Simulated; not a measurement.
**What a trial cell of VN2 relaxes into**

Theory: DFT PBE, scalar-relativistic, plane waves, PAW.

The start puts VN2 on the sites of a reported YCd2 cell (P-3m1, No. 164), with V in place of Y, N in place of Cd, at a guessed volume.

The final relaxation ran on this input, with the default PAW datasets:

```yaml
crystal:
  lattice:
    - [3.3282810048, 0.0, 0.0]
    - [-1.6641405024, 2.8823759011, 0.0]
    - [0.0, 0.0, 2.557150127]
  atoms:
    - { symbol: V, position: [0.0, 0.0, 0.0] }
    - { symbol: "N", position: [0.3333333333, 0.6666666667, 0.5] }
    - { symbol: "N", position: [0.6666666667, 0.3333333333, 0.5] }
basis:
  ecutwfc: 420
kpoints:
  mp_grid: { grid: [18, 18, 18] }
hamiltonian:
  xc: pbe
scf:
  occupations: { method: gaussian, width: 0.1 }
output:
  forces: true
  stress: true
  eigenvalues: true
relax:
  adjacent_minimum: "off"
  f_tol: 0.01
  max_steps: 80
  cell: { stress_tol: 0.05 }
```

Launched as:

```bash
dft run input.yaml --threads 1 --pin off --max-ram 2560MiB --backend cpu --events-out ev --progress --plain --runs-dir out
```

The run took 38 s on 1 thread of Intel(R) Xeon(R) Platinum 8259CL CPU @ 2.50GHz (Skylake/Cascade Lake), on a shared host, peak memory 0.49 GiB.

End of the output:

```
SCF converged after 8 iterations
Free energy (F): -3676.688206 eV
Harris-Foulkes:  -3676.688206 eV  (|F-HF|=4.55e-13)
Internal energy: -3676.680664 eV  (E = F + TS)
E sigma→0 (E₀):  -3676.684435 eV
Entropy (-TS):   -0.007543 eV (-2.514 meV/atom)
Fermi energy:    15.726102 eV
--- Per-component energies (eV) ---
  E_band       = -103.864676
  E_kinetic    = 589.233852
  E_local      = -1106.788362  (includes V_loc(G=0)·N_el)
  E_nonlocal   = 48.152864
  E_hartree    = 457.585943
  E_xc         = -249.709982
  E_vxc        = -317.028055  (∫ρ·V_xc dr)
  E_paw        = -1364.426717  (= ΣΔE_a)
  E_vpaw       = -232.607336  (= ΣTr[D̂ρ^β])
  E_aug_tail   = 0.000473  (compensation charges beyond the density's cutoff)
  E_ewald      = -2050.728735
  E_smearing   = -0.007543  (= −TS)
  E_closure    = 0.000000  (closes the sum)
  Σ components = -3676.688206   (vs F -3676.688206, Δ=0.00e0)
--- Forces (eV/Å), atoms counted from 1 ---
  atom   1  V      0.00000000     0.00000000     0.00000000
  atom   2  N      0.00000000     0.00000000     0.00000000
  atom   3  N      0.00000000     0.00000000     0.00000000
  max |Σ_I F_I| component: 2.22e-16 eV/Å
--- Stress (GPa, compression-positive) ---
       -0.009953       0.000000       0.000000
        0.000000      -0.009953       0.000000
        0.000000       0.000000       0.016025
  P = ⅓ Tr σ = -0.0013 GPa (-0.013 kbar)
--- Relaxed structure (3 steps of the walk, 3 accepted, 1 SCFs on fresh bases) ---
  F+E_penalty+E_count = -3676.68820641 eV   max|allowed force component| = 1.184e-15 eV/Å   (the final SCF, on the basis selected at the relaxed cell)
  cell:  # Å, volume = 24.4718 Å³
    - [3.323104, 0.000000, 0.000000]
    - [-1.661552, 2.877893, 0.000000]
    - [0.000000, 0.000000, 2.558860]
  atoms:
    - { symbol: V, position: [0.000000, 0.000000, 0.000000] }
    - { symbol: N, position: [0.333333, 0.666667, 0.500000] }
    - { symbol: N, position: [0.666667, 0.333333, 0.500000] }
```

Absolute energies hang on the potentials; compare differences alone.

The result has space group P6/mmm (No. 191). Around V lie 12 N at 2.31 Å and 2 V at 2.56 Å; N has 3 N at 1.92 Å.

Against the elements it lies at 1.25 eV/atom. The zero of energy is the elements' standard structures at the same level (N₂ as a molecule); no fitted shifts are applied.

For metals, differences of a few meV/atom aren't resolved.

Symmetry constrained the relaxation, so the result can be a saddle point.